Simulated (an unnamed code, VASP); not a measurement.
Co in VASP and in the unnamed code

Contents of INCAR:

```
PREC     = Accurate       # precision mode
ENCUT    = 520            # plane-wave cutoff, eV
EDIFF    = 1E-7           # SCF threshold, eV
ISMEAR   = -1             # smearing method
SIGMA    = 0.1            # smearing width, eV
LREAL    = False          # projectors in reciprocal space
LASPH    = True           # aspherical terms in the spheres
NELM     = 60             # most SCF steps
ALGO     = Normal         # electronic algorithm
ISIF     = 2              # what is computed and relaxed
LWAVE    = False          # write WAVECAR
LCHARG   = False          # write CHGCAR
GGA      = RE             # functional
NBANDS   = 10             # bands
```

The input KPOINTS:

```
Automatic mesh
0
Gamma
  15 15 15
```

Contents of POSCAR:

```
Co
1.0
    2.2039338055      0.0000000000      0.0000000000
    0.0000000000      2.2039338055      0.0000000000
    0.0000000000      0.0000000000      2.2039338055
Co
1
Direct
    0.0000000000      0.0000000000      0.0000000000
```

Input for the unnamed code:

```yaml
crystal:
  lattice:
    - [2.2039338055, 0.0, 0.0]
    - [0.0, 2.2039338055, 0.0]
    - [0.0, 0.0, 2.2039338055]
  atoms:
    - { symbol: Co, position: [0.0, 0.0, 0.0] }
hamiltonian:
  xc: revpbe
  pseudopotentials:
    kind: paw
    paw:
      Co: "pseudopotentials/Co.paw"
basis:
  ecutwfc: 420
  fft_grid_basis: typed
kpoints:
  mp_grid: { grid: [15, 15, 15], shift: [0, 0, 0] }
magnetization:
  spin_polarized: false
scf:
  occupations: { method: fermi_dirac, width: 0.1 }
  lower_state_search: "off"
output:
  stress: true
```

Alike in both runs: task single point; functional revPBE; k mesh 15 × 15 × 15; occupations fermi-dirac, width 0.1 eV; no spin polarisation.

|  | VASP | unnamed code |
| --- | --- | --- |
| version | VASP 6.6.1 | unnamed code |
| potentials or method | VASP PAW PBE potentials, release 64 (Co) | plane waves (420 eV) with PAW, scalar-relativistic |
| plane-wave cutoff (eV) | 520 | 420 |
| valence electrons in the cell | 9 | 17 |

The unnamed code gave:

- pressure (GPa): 29.3

Q: Estimate VASP's values.

A: Pressure (GPa): 27.9.

The two sets of potentials don't hold the same shells in valence.

Caveats: so large a pressure means that the cell lies far from this level's equilibrium, or that cutoff or potentials fall short (VASP); the potentials were made for another functional, which shifts forces and pressure (VASP); the run has no spin polarisation. Spin polarisation is off, so any magnetic state and its effect on volume and gap are missing.

Run times:

|  | VASP | unnamed code |
| --- | --- | --- |
| wall time | not given | 1 s |
| run on | 1 core | 2 threads |
| processor | Intel Xeon 6975P-C (Granite Rapids) | Arm Neoverse N1 |
| launch command | `mpirun -np 1 vasp_std > vasp.out` | not recorded |

Each run was timed once on a shared host, so it is rough. A run may also have computed things that aren't shown. The unnamed code was a development build.
